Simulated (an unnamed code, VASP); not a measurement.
# C (graphene on Cu(111), 2 layers of the sheet) in two plane-wave programs

Wanted: the spread between two codes on one cell, functional and k mesh. The cell is taken from a series of runs on this material, whose earlier steps may have relaxed, scaled, displaced or heated it; both programs get it as it stands.

Program: the unnamed code. Level of theory: plane waves, with VASP 6.6.1 beside it; PBE with D3(BJ). Results are calculated unless marked as measured.

## (1) Set-up

The cell holds 32 atoms: 32 C. Cell: a = 8.895 Å, b = 4.934 Å, c = 27.896 Å, α = 90.0°, β = 90.0°, γ = 73.9°. 2 layer(s) of graphene at its own lattice constant on a slab of Cu(111) strained in the plane by up to 4.0 % to a common cell of 42 A^2; gaps of 3.25, 3.35 A as starting values, lowest layers held; (so at first; earlier steps may have moved the atoms), displaced by a Gaussian of 0.01 A. Lattice constants are starting values near those of PBE. Vacuum lies along c.

## (2) VASP: single point, PBE with D3(BJ)

With cell and atoms fixed, the geometry can't cause a difference; cores, projectors, grids and the points listed under the comparison can.

Lines of VASP's logs that name or quote its potential files are left out.

File INCAR:

```
SYSTEM = C
PREC = Accurate
ENCUT = 520
EDIFF = 1E-06
NELM = 120
ISMEAR = -1
SIGMA = 0.1
LREAL = Auto
ALGO = Normal
GGA = PE
IVDW = 12
NBANDS = 88
LORBIT = 11
LWAVE = .FALSE.
LCHARG = .FALSE.
ISIF = 2
LASPH = .TRUE.
GGA_COMPAT = .FALSE.
EFERMI = MIDGAP
KPAR = 4
```

File POSCAR:

```
C
1.0
    8.8948900000      0.0000000000      0.0000000000
    1.3684500000      4.7404300000      0.0000000000
    0.0000000000      0.0000000000     27.8960000000
C
32
Direct
    0.9983900000      0.0061450000      0.6086900000
    0.1647850000      0.9231500000      0.6087050000
    0.9983900000      0.5061450000      0.6086900000
    0.1647850000      0.4231500000      0.6087050000
    0.2483850000      0.1311200000      0.6087200000
    0.4147700000      0.0482250000      0.6086850000
    0.2483850000      0.6311200000      0.6087200000
    0.4147700000      0.5482250000      0.6086850000
    0.4984000000      0.2561700000      0.6086800000
    0.6647850000      0.1731850000      0.6086350000
    0.4984000000      0.7561700000      0.6086800000
    0.6647850000      0.6731850000      0.6086350000
    0.7483700000      0.3811100000      0.6086500000
    0.9147750000      0.2982300000      0.6086600000
    0.7483700000      0.8811100000      0.6086500000
    0.9147750000      0.7982300000      0.6086600000
    0.0855100000      0.2028250000      0.7310500000
    0.9190950000      0.2857600000      0.7310300000
    0.0855100000      0.7028250000      0.7310500000
    0.9190950000      0.7857600000      0.7310300000
    0.3355050000      0.3278950000      0.7310400000
    0.1690750000      0.4107100000      0.7310400000
    0.3355050000      0.8278950000      0.7310400000
    0.1690750000      0.9107100000      0.7310400000
    0.5855050000      0.4528150000      0.7310300000
    0.4190750000      0.5357600000      0.7310300000
    0.5855050000      0.9528150000      0.7310300000
    0.4190750000      0.0357600000      0.7310300000
    0.8354850000      0.5778800000      0.7310350000
    0.6690650000      0.6606950000      0.7310150000
    0.8354850000      0.0778800000      0.7310350000
    0.6690650000      0.1606950000      0.7310150000
```

File KPOINTS:

```
Automatic mesh
0
Gamma
2 4 1
0 0 0
```

Potentials, in the order of the species: C (PBE family, release 64).

Command:

```
> mpirun -np 4 vasp_std
```

Numbers of over 12 decimals in the logs are rounded to 6 here.

What it wrote:

```text
[banner, memory and clock lines left out]
running    4 mpi-ranks, on    1 nodes
[...]
LDA part: xc-table for (Slater+PW92), standard interpolation
|                                                                             |
|           W    W    AA    RRRRR   N    N  II  N    N   GGGG   !!!           |
|           W    W   A  A   R    R  NN   N  II  NN   N  G    G  !!!           |
|           W    W  A    A  R    R  N N  N  II  N N  N  G       !!!           |
|           W WW W  AAAAAA  RRRRR   N  N N  II  N  N N  G  GGG   !            |
|           WW  WW  A    A  R   R   N   NN  II  N   NN  G    G                |
|           W    W  A    A  R    R  N    N  II  N    N   GGGG   !!!           |
|                                                                             |
|     Your reciprocal lattice and k-lattice belong to different lattice       |
|     classes:                                                                |
|                                                                             |
|        The reciprocal lattice is base centered orthorhombic,                |
|        whereas your k-lattice is simple monoclinic.                         |
|                                                                             |
|     Results are often still useful ...                                      |
|                                                                             |

 POSCAR, INCAR and KPOINTS ok, starting setup
[...]
entering main loop
       N       E                     dE             d eps       ncg     rms          rms(c)
DAV:   1     0.114564084644E+04    0.11456E+04   -0.49896E+04  1136   0.112E+03
DAV:   2    -0.115125274514E+03   -0.12608E+04   -0.11964E+04  1584   0.275E+02
DAV:   3    -0.308197543462E+03   -0.19307E+03   -0.19221E+03  1320   0.113E+02
DAV:   4    -0.314519794746E+03   -0.63223E+01   -0.63027E+01  1328   0.253E+01
[...]
DAV:  21    -0.295128016328E+03   -0.33271E-05   -0.21876E-08   680   0.407E-04    0.155E-04
DAV:  22    -0.295128017458E+03   -0.11297E-05   -0.63055E-10   664   0.201E-04    0.462E-05
DAV:  23    -0.295128017789E+03   -0.33151E-06    0.25818E-09   664   0.116E-04
   1 F= -.29891252E+03 E0= -.29891176E+03  d E =-.151417E-02
```

From OUTCAR (step 2):

```text
 Edisp (eV)   -3.78450

  Total      -1.80332     0.89749    -0.12560     0.14862    -0.01824     0.00328
  in kB      -2.45631     1.22248    -0.17109     0.20244    -0.02485     0.00447
  external pressure =       -0.47 kB  Pullay stress =        0.00 kB

 POSITION                                       TOTAL-FORCE (eV/Angst)
 -----------------------------------------------------------------------------------
      8.88898      0.02913     16.98002        -0.022471      0.017529     -0.014269
      2.72903      4.37613     16.98043         0.012016     -0.004848      0.012544
      9.57320      2.39934     16.98002        -0.022471      0.017529     -0.014269
      2.04480      2.00591     16.98043         0.012016     -0.004848      0.012544
      2.38879      0.62157     16.98085        -0.014910      0.008320     -0.015266
      3.75533      0.22861     16.97988         0.029018     -0.016727      0.001973
      3.07301      2.99178     16.98085        -0.014910      0.008320     -0.015266
      4.43955      2.59882     16.97988         0.029018     -0.016727      0.001973
      4.78377      1.21436     16.97974        -0.031243      0.012525     -0.016015
      6.15018      0.82097     16.97848         0.006175     -0.016822      0.016563
      5.46799      3.58457     16.97974        -0.031243      0.012525     -0.016015
      6.83441      3.19119     16.97848         0.006175     -0.016822      0.016563
      7.17820      1.80663     16.97890        -0.002258      0.018455     -0.013802
      8.54494      1.41374     16.97918         0.017593     -0.022547      0.001483
[...]
-----------------------------------------------------------------------------------
    total drift:                                0.040493      0.123943     -0.105411

  FREE ENERGIE OF THE ION-ELECTRON SYSTEM (eV)
  ---------------------------------------------------
  free  energy   TOTEN  =      -298.9125219995 eV

  energy  without entropy=     -298.9110078260  energy(sigma->0) =     -298.91176491

[... 3 further parts left out ...]
[key lines of the parts left out:]
E-fermi :  -2.1106
```

## (3) the unnamed code: single point, PBE with D3(BJ)

The unnamed code runs on its default PAW (the set named soft_2) files.

The same cell, functional, mesh and smearing now go to the unnamed code, which takes its cutoff from its data sets.

File input.yaml:

```yaml
crystal:
  lattice:
    - [8.89489, 0.0, 0.0]
    - [1.36845, 4.74043, 0.0]
    - [0.0, 0.0, 27.896]
  atoms:
    - { symbol: C, position: [0.99839, 0.00615, 0.60869] }
    - { symbol: C, position: [0.16479, 0.92315, 0.6087] }
    - { symbol: C, position: [0.99839, 0.50614, 0.60869] }
    - { symbol: C, position: [0.16478, 0.42315, 0.60871] }
    - { symbol: C, position: [0.24838, 0.13113, 0.60872] }
    - { symbol: C, position: [0.41477, 0.04822, 0.60868] }
    - { symbol: C, position: [0.24839, 0.63111, 0.60872] }
    - { symbol: C, position: [0.41477, 0.54823, 0.60869] }
    - { symbol: C, position: [0.4984, 0.25617, 0.60868] }
    - { symbol: C, position: [0.66479, 0.17317, 0.60863] }
    - { symbol: C, position: [0.4984, 0.75617, 0.60868] }
    - { symbol: C, position: [0.66478, 0.6732, 0.60864] }
    - { symbol: C, position: [0.74836, 0.38112, 0.60865] }
    - { symbol: C, position: [0.91478, 0.29823, 0.60866] }
    - { symbol: C, position: [0.74838, 0.8811, 0.60865] }
    - { symbol: C, position: [0.91477, 0.79823, 0.60866] }
    - { symbol: C, position: [0.0855, 0.20284, 0.73105] }
    - { symbol: C, position: [0.91909, 0.28576, 0.73103] }
    - { symbol: C, position: [0.08552, 0.70281, 0.73105] }
    - { symbol: C, position: [0.9191, 0.78576, 0.73103] }
    - { symbol: C, position: [0.33552, 0.32789, 0.73104] }
    - { symbol: C, position: [0.16909, 0.4107, 0.73104] }
    - { symbol: C, position: [0.33549, 0.8279, 0.73104] }
    - { symbol: C, position: [0.16906, 0.91072, 0.73104] }
    - { symbol: C, position: [0.58551, 0.45281, 0.73103] }
    - { symbol: C, position: [0.41908, 0.53577, 0.73103] }
    - { symbol: C, position: [0.5855, 0.95282, 0.73103] }
    - { symbol: C, position: [0.41907, 0.03575, 0.73103] }
    - { symbol: C, position: [0.83548, 0.57789, 0.73103] }
    - { symbol: C, position: [0.66907, 0.6607, 0.73102] }
    - { symbol: C, position: [0.83549, 0.07787, 0.73104] }
    - { symbol: C, position: [0.66906, 0.16069, 0.73101] }
kpoints:
  mp_grid: { grid: [2, 4, 1] }
hamiltonian:
  xc: pbe
  dispersion: d3bj
scf:
  occupations: { method: fermi_dirac, width: 0.1 }
output:
  forces: true
  eigenvalues: true
  write_density: true
  write_potential: true
  volumetric_format: npy
```

Command:

```
> dft run input.yaml --threads 6 --pin off --max-ram 102400MiB --backend cuda --events-out ev --progress --plain --runs-dir out
```

What it wrote:

```text
Engine: dft, x86_64-unknown-linux-gnu
Pseudopotentials: kind: paw
Pseudopotential: C, paw, valence charge 4, recommended cutoff 420 eV (normal), C.paw
Functional definition: PBE
  parameter kappa = 0.804
  parameter beta = 0.066725
  exchange = pbe_x(kappa = kappa, mu = beta*pi^2/3)
  correlation = pbe_c(beta = beta)
device memory: the entry about to start is reckoned to put 14.7 GiB on a device that reports 72.3 GiB free
GPU FFT provider: cuFFT
GPU libraries: cuBLAS 13.8.2, cuFFT 12.4.0, cuSOLVER 12.3.4
Crystal: 32 atoms, lattice volume = 1176.252 Å³
Basis set: ecut = 420 eV, 22997 PW (Γ), exchange–correlation on 120×72×384 points (8 copies of the dense FFT grid, shifted against one another)
Bands: 96, of which v1, the nominal top of the filled ones, is band 64 counted from 1 (63 counted from 0)
Symmetry: 1 space group operations
Space group: P1 (ITA 1), of the structure as read, at distance tolerance 1.1e-4 Å
k-points: 6 of 8 (time reversal used)
Non-local potential: C, projectors of the file, l = 0: 2, l = 1: 2, l = 2: 1
PAW form: soft (Blöchl's): semilocal exchange-correlation on the pseudo side does not see the compensation charge
PAW one-centre angular grid: C, 110 points (default); XC on 64 Gauss nodes
Initial density: superposition of atomic densities (neutral atoms: chi_scale 0, normalization atom), corrected by the library's trained network
Initial wavefunctions: pseudopotential atomic-orbital guess
GPU buffer pool allocated for 414720 grid points (all kernels)
GPU transforms: local potential and band sums: pruned to the plane-wave sphere, on 60×36×192
Functional: x = pbe(κ = 0.804, μ = 0.219515), c = pbe(β = 0.066725)
SCF iter   1: F=—  HF=-8033.841347 eV  |F-HF|=—  |Δ(HF+E_count)|=         —  Δρ=1.86e-3  dr2=4.88e-2  ethr=1.77e-3  ⟨swp⟩=15.0  Hψ=4735  notcnv=0  defer=77
preconditioner: auto → Resta (q_TF=auto, 1.885 Å⁻¹)  ε∞=1.7  [insulator: Δε(μ)=1.257 eV  Ē_g=14.344 eV  σ=0.100 eV  W_gap=1.00  n_scr=140 (ndim 8)  ℏωp=12.2 eV  f_vac=0.733  D(μ)=0.02/eV (n_scr^D=0)  ε∞_Penn≈1.7  vacuum switching on, ρ_ref=1.5e-2 e/Å³]
SCF iter   2: F=—  HF=-8033.834673 eV  |F-HF|=—  |Δ(HF+E_count)|=   6.67e-3  Δρ=8.22e-4  dr2=7.12e-3  ethr=3.81e-5  ⟨swp⟩=2.5  Hψ=956  notcnv=0  defer=91
SCF iter   3: F=—  HF=-8033.835208 eV  |F-HF|=—  |Δ(HF+E_count)|=   5.35e-4  Δρ=2.23e-4  dr2=5.62e-4  ethr=5.56e-6  ⟨swp⟩=2.0  Hψ=862  notcnv=0  defer=91
SCF iter   4: F=—  HF=-8033.835951 eV  |F-HF|=—  |Δ(HF+E_count)|=   7.44e-4  Δρ=7.48e-5  dr2=3.53e-5  ethr=4.39e-7  ⟨swp⟩=2.0  Hψ=716  notcnv=0  defer=91
SCF iter   5: F=—  HF=-8033.836643 eV  |F-HF|=—  |Δ(HF+E_count)|=   6.92e-4  Δρ=2.80e-5  dr2=8.72e-6  ethr=2.76e-8  ⟨swp⟩=2.0  Hψ=923  notcnv=0  defer=96
SCF iter   6: F=—  HF=-8033.836642 eV  |F-HF|=—  |Δ(HF+E_count)|=   1.64e-6  Δρ=4.52e-6  dr2=2.10e-7  ethr=6.81e-9  ⟨swp⟩=2.0  Hψ=807  notcnv=0  defer=96
SCF iter   7: F=—  HF=-8033.836643 eV  |F-HF|=—  |Δ(HF+E_count)|=   9.40e-7  Δρ=2.46e-6  dr2=2.52e-7  ethr=7.81e-11  ⟨swp⟩=37.5  Hψ=6538  notcnv=0
SCF iter   8: F=-8033.836643 eV  HF=-8033.836643 eV  |F-HF|=5.01e-9  |Δ(HF+E_count)|=   8.33e-8  Δρ=3.52e-7  dr2=1.72e-9  ethr=7.81e-11  ⟨swp⟩=16.2  Hψ=4352  notcnv=0
SCF 1 converged in 8 iterations: F = -8033.836643 eV  dr2 = 1.72e-9
  greatest PAW one-centre occupation: 0.672 electrons in one spin orbital (limit 2), on the C atom at site 11 (counted from 0), in its partial waves of l = 0
SCF converged after 8 iterations
Free energy (F): -8033.836643 eV
Harris-Foulkes:  -8033.836643 eV  (|F-HF|=5.01e-9)
Internal energy: -8033.835132 eV  (E = F + TS)
E sigma→0 (E₀):  -8033.835887 eV
Entropy (-TS):   -0.001510 eV (-0.047 meV/atom)
Fermi energy:    -1.557400 eV
--- Per-component energies (eV) ---
  E_band       = -1369.927436
  E_kinetic    = 2906.202330
  E_local      = -104752.301913  (includes V_loc(G=0)·N_el)
  E_nonlocal   = 873.046153
  E_hartree    = 50860.555291
  E_xc         = -1535.137285
  E_vxc        = -1900.536200  (∫ρ·V_xc dr)
  E_paw        = -3178.793234  (= ΣΔE_a)
  E_vpaw       = -217.451861  (= ΣTr[D̂ρ^β])
  E_aug_tail   = 0.000242  (compensation charges beyond the density's cutoff)
  E_ewald      = 46796.377959
  E_disp       = -3.784674  (pairwise vdW)
  E_smearing   = -0.001510  (= −TS)
  E_closure    = 0.000000  (closes the sum)
  Σ components = -8033.836643   (vs F -8033.836643, Δ=0.00e0)
--- Forces (eV/Å), atoms counted from 1 ---
  atom   1  C     -0.01645891     0.00933614    -0.01133360
  atom   2  C      0.01153772    -0.00083676     0.01100378
  atom   3  C     -0.01691185     0.01384686    -0.00941496
  atom   4  C      0.01654471     0.00070403     0.00723049
  atom   5  C     -0.01339201     0.00231973    -0.01262467
  atom   6  C      0.02344072    -0.00637868     0.01207199
  atom   7  C     -0.01733376     0.00811485    -0.01113453
  atom   8  C      0.02465417    -0.01216292     0.00828804
  atom   9  C     -0.02508774     0.00464292    -0.01217923
  atom  10  C      0.00837268    -0.00632152     0.01517314
  atom  11  C     -0.02637563     0.00804441    -0.01110084
  atom  12  C      0.01060283    -0.01432610     0.01139594
  atom  13  C      0.00227050     0.01163961    -0.01044265
  atom  14  C      0.00756913    -0.01439539     0.01029470
  atom  15  C     -0.00659924     0.01625157    -0.01088123
  atom  16  C      0.01790462    -0.01622627     0.01030860
  atom  17  C     -0.00203542    -0.02344589    -0.00056389
  atom  18  C     -0.00985948     0.02405260     0.00091207
  atom  19  C     -0.00850042    -0.01957582    -0.00057219
  atom  20  C     -0.01047197     0.01904874     0.00092135
  atom  21  C     -0.01229733    -0.02972976     0.00194217
  atom  22  C      0.00659097     0.02612836    -0.00052705
  atom  23  C     -0.00563811    -0.03001308     0.00236297
  atom  24  C      0.01302787     0.02446206    -0.00010877
  atom  25  C     -0.00980173    -0.01885398    -0.00066091
  atom  26  C      0.00537713     0.02259787    -0.00130607
  atom  27  C     -0.01012956    -0.02424930    -0.00066004
  atom  28  C      0.00869183     0.02539565    -0.00134110
  atom  29  C      0.00997642    -0.02836110     0.00174903
  atom  30  C      0.00670192     0.02639365    -0.00026755
  atom  31  C      0.00447947    -0.02499413    -0.00352387
  atom  32  C      0.01315085     0.02689126     0.00498865
  max |Σ_I F_I| component: 4.09e-7 eV/Å
--- Band table (eV; the first three rows and the last of 6) ---
  k-point 0: bands = [... 60 lower, -3.8737, -3.8511, -3.8505, -3.7478, -0.0627, 0.2951, 0.4826, 0.4843, ... 28 higher]
  k-point 1: bands = [... 60 lower, -3.5182, -3.5181, -3.1405, -2.7753, -0.3642, -0.2693, 0.0274, 0.2009, ... 28 higher]
  k-point 2: bands = [... 60 lower, -3.4966, -3.4964, -2.9489, -2.9489, -0.0714, -0.0711, 0.1686, 0.1689, ... 28 higher]
  k-point 5: bands = [... 60 lower, -3.5012, -3.5008, -2.9583, -2.9579, -0.0893, -0.0887, 0.2096, 0.2102, ... 28 higher]
```

The job ended after 4.2 s (1 × NVIDIA H100 80GB HBM3 with 6 threads of AMD EPYC 7R13 (Zen 3), shared host; peak memory 1.2 GiB).

## (4) Differences

Known differences besides the potentials themselves: the cutoff is 420 eV in the unnamed code and 520 eV in VASP (PREC = Accurate, projectors in real space). Total energies have different zeros and are not compared.

Compared:

```
              quantity  unnamed  VASP  difference
gap on the k mesh (eV)   1.255  1.255      +0.001
```

The largest component of a force difference here is 10 meV/Å. A gap on the mesh is an upper bound, since the band edges may lie between its points. Where the cell holds vacuum, a pressure given here is an average over it and none of the material.

## (5) What came out

```yaml
difference_in_gap_on_the_k_mesh_single_point_pbe_with_d3_bj: 5.9e-4 eV
```

In words: The difference in gap on the k mesh is 5.9e-4 eV (single point, PBE with D3(BJ)), within the 0.08 eV picked in this series as the mark of a large difference. Such differences can come from data sets, numerical settings and the points named under the comparisons, not from the functional's error against experiment.

[Lines on the potential files, build, host, timing and source positions are cut from VASP's logs without a mark.]

[Logs are printed without paths, hosts, clocks, repeated set-up lines and the standing remarks that a program may print on its own settings, such as how far it seeks lower states.]

[Hosts, paths, dates, database ids (printed as entryN), source tags and the programs' standing remarks are cut or masked in the printed files.]

[VASP runs that did not converge can be left out without a line of their own.]
